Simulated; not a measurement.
ZnCd3S4 (Amm2) at 3 levels of theory

One geometry, relaxed with PBE; plane waves with PAW potentials, scalar-relativistic. No spin polarisation. Gaps are the least over mesh and band path; pressure is positive in compression.

Space group Amm2 (No. 38). a = 4.096 Å, b = 8.218 Å, c = 11.631 Å, α = 90.00°, β = 90.00°, γ = 90.00°
```
atom  site  symmetry       x       y       z
  Zn    2a       mm2  0.0000  0.5000  0.0001
  Cd    2a       mm2  0.0000  0.5000  0.5015
  Cd    4e       m..  0.5000  0.7475  0.7500
   S    2b       mm2  0.5000  0.5000  0.8869
   S    4d       m..  0.0000  0.7373  0.1184
   S    2b       mm2  0.5000  0.5000  0.3747
```

```csv
level,cutoff (eV),k mesh,gap (eV),pressure (GPa)
PBE,420,8×4×4,1.13,0.0
r2SCAN,500,8×4×4,1.59,-1.6
PBEsol,420,8×4×4,1.00,-3.0
```

The cell was found from a structure generator's guess, not taken from experiment.

Time and hardware: 4 of the runs behind this (inputs of 8 atoms) took 25 s to 2.3 min of wall time each, on 4 threads of Arm Neoverse V1. The hosts were shared, so the times are rough. The program was a development build.
